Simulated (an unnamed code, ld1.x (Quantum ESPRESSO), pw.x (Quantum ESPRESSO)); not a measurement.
## Equation-of-state test of one TM potential (beryllium (Be))

ld1.x (Quantum ESPRESSO) 7.5 input, shortened:

```
&input
   title='Be', zed=4., rel=1, dft='PBESOL', iswitch=3,
   config='[He] 2s1.75 2p0.25 3d-2'
 /
 &inputp
   pseudotype=2, tm=.true., lloc=0,
   nlcc=.true., rcore=0.90
 /
3
2P  2  1   0.25   0.00  4.20  4.20  0.0
3D  3  2  -2.00   0.25  3.40  3.40  0.0
2S  1  0   1.75   0.00  1.60  1.60  0.0
 &test
   configts(1)='2s1.75 2p0.25'
 /
```

Crystal test: sc Be in pw.x 7.5, no spin, 15³ k-points, Fermi–Dirac smearing 0.01 Ry, cutoffs 50/200 Ry. The reference is all-electron LAPW (unnamed code) with the same functional, mesh and smearing; V0 and B0 come from Birch–Murnaghan fits to the pressures at five volumes. Errors are pseudo minus all-electron; Δ is the rms difference of the E(V) curves that follow from these fits, minima aligned, over ±6 % about the mean V0. Mesh and smearing are coarse, so the numbers serve the comparison and aren't converged zero-temperature values; the lattice is a test structure that the element need not adopt.

All-electron: a0 = 2.166 Å (V0 = 10.16 Å³/atom), B0 = 76.1 GPa.

Problem. How far does the potential miss the all-electron equation of state?

Solution. mean pressure error (GPa): -18.58. The pressure does not cross zero within the volumes sampled, so no fit is given. The largest radius (4.20 bohr) exceeds half the bond length (2.04 bohr), so the spheres overlap, which is one possible source of error among others. This is a poor potential for the solid.

```
V (Å³/atom)  P all-electron (GPa)  P pseudo (GPa)
      9.549                  5.22          -16.49
      9.801                  2.90          -17.11
     10.052                  0.82          -17.63
     10.303                 -1.04          -18.07
     10.555                 -2.73          -18.43
```

Problem. At the middle volume, how do free energy and pressure move when the wave cutoff is lowered (ecutrho kept at four times it)?

Solution.

| cutoff (Ry) | shift of F (meV/atom) | shift of P (GPa) |
| --- | --- | --- |
| 22 | +22.0 | +0.23 |
| 30 | +8.9 | -0.14 |
| 40 | +1.8 | +0.10 |

The run at the middle volume (120 k-points, 4 iterations) took about 1.8 s on one core of a shared host (Neoverse-V1, 32 threads, 247 GiB, load 20).
